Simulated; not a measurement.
Level of theory: DFT PBE, scalar-relativistic, plane waves, PAW. Cutoff 420 eV, Γ-centred meshes of about 0.25 Å⁻¹ or finer for metals and 0.3 Å⁻¹ for insulators (2π included), Gaussian smearing. No spin polarisation.

These are static total energies at zero pressure.

Compare these two cells of LuIn₂BrO₂, each relaxed at this level.

A.

```yaml
crystal:
  lattice:
    - [3.50594, 0.00000, 0.00000]
    - [-1.75297, 3.03624, 0.00000]
    - [0.00000, 0.00000, 11.28675]
  atoms:
    - { symbol: Lu, position: [0.00000, 0.00000, 0.50000] }
    - { symbol: In, position: [0.66667, 0.33333, 0.21718] }
    - { symbol: In, position: [0.33333, 0.66667, 0.78282] }
    - { symbol: Br, position: [0.00000, 0.00000, 0.00000] }
    - { symbol: O, position: [0.66667, 0.33333, 0.59539] }
    - { symbol: O, position: [0.33333, 0.66667, 0.40461] }
```

B.

```yaml
crystal:
  lattice:
    - [1.84291, 1.06401, 12.69495]
    - [-1.84291, 1.06401, 12.69495]
    - [0.00000, -2.12801, 12.69495]
  atoms:
    - { symbol: Lu, position: [0.38133, 0.38133, 0.38133] }
    - { symbol: In, position: [0.13495, 0.13495, 0.13495] }
    - { symbol: In, position: [0.61513, 0.61513, 0.61513] }
    - { symbol: Br, position: [0.89728, 0.89728, 0.89728] }
    - { symbol: O, position: [0.03709, 0.03709, 0.03709] }
    - { symbol: O, position: [0.43422, 0.43422, 0.43422] }
```

Question: Which is lower in energy, and by how much?

Answer: A is lower, by 24 meV/atom. A has space group P-3m1 (No. 164), 20.0 Å³/atom and a gap of 0.08 eV on its mesh; B has space group R3m (No. 160), 24.9 Å³/atom and a gap of 0.03 eV. The shortest distance is 2.29 Å (Lu–O) in A and 2.01 Å (Lu–O) in B. In A, Lu has 6 O at 2.29 Å, 6 Lu at 3.51 Å and 6 In at 3.78 Å; In is surrounded by 3 O at 2.93 Å, 3 Br at 3.18 Å, 6 In at 3.51 Å and 3 Lu at 3.78 Å; Br has 6 In at 3.18 Å and 6 Br at 3.51 Å; O is surrounded by 3 Lu at 2.29 Å and 3 In at 2.93 Å. In B, Lu has 1 O at 2.01 Å and 3 O at 2.17 Å; In on its first site has 3 O at 2.49 Å; Br has 3 In at 2.89 Å; around O on its first site lie 3 Lu at 2.17 Å; 2 more sites not described. Both come from trial cells of a structure search, whose lowest cell (P4mm, 22.2 Å³/atom) lies 74 meV/atom below the lower of the two.

Weakly bound directions are ill-defined at this level, which has no dispersion term (R3m), and this can change margins and order among such cells. Small gaps are read on the mesh alone, and bands can cross between its points. Cells relaxed within their symmetry can be saddle points. Some structure types and database cells were kept out of the candidates from the start, so a known form may be missing.

Time and hardware: 3 of the runs behind this (PBE cell relaxation; inputs of 6 atoms) took 2 to 27 min of wall time each, on one thread of Intel Xeon at 2.7 GHz. Launch command: `dft run input.yaml --threads 1 --pin off --max-ram 2560MiB --backend cpu --events-out ev --progress --plain --runs-dir out`. The hosts were shared, so the times are rough. The program was a development build.
